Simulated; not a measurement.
All cells: G0W0@PBE, full frequency by contour deformation, all-electron datasets in plane waves (scalar-relativistic, Gaussian nuclei); response cutoff 200 eV, empty bands to 200 eV, primitive cells on a 4×4×4 mesh, no spin-orbit coupling. Band edges are those of the mesh. The mesh is coarse, the sums aren't at the basis limit and many cells are compressed or hypothetical, so the values aren't those of the ambient crystals.

**Question.** Which cell has the electronic dielectric constant on this mesh equal to 4.6?
A.
```yaml
crystal:
  lattice:
    - [0.00000, 1.78350, 1.78350]
    - [1.78350, 0.00000, 1.78350]
    - [1.78350, 1.78350, 0.00000]
  atoms:
    - { symbol: C, position: [0.00000, 0.00000, 0.00000] }
    - { symbol: C, position: [0.25000, 0.25000, 0.25000] }
```
B.
```xyz
4
Lattice="0.0000 2.9300 2.9300 2.9300 0.0000 2.9300 2.9300 2.9300 0.0000" Properties=species:S:1:pos:R:3 pbc="T T T"
Bi    0.0000    0.0000    0.0000
F     1.4650    1.4650    1.4650
F     2.9300    2.9300    2.9300
F     4.3950    4.3950    4.3950
```
C.
```
CELL_PARAMETERS angstrom
0.00000 3.26000 3.26000
3.26000 0.00000 3.26000
3.26000 3.26000 0.00000
ATOMIC_POSITIONS crystal
K 0.00000 0.00000 0.00000
Br 0.50000 0.50000 0.50000
```

**Answer.** B. The others: KBr 2.4, carbon 7.0.

Model cells at fixed atoms, which needn't be the relaxed known crystals. Coarse meshes can put the dielectric constant off by a tenth and more.
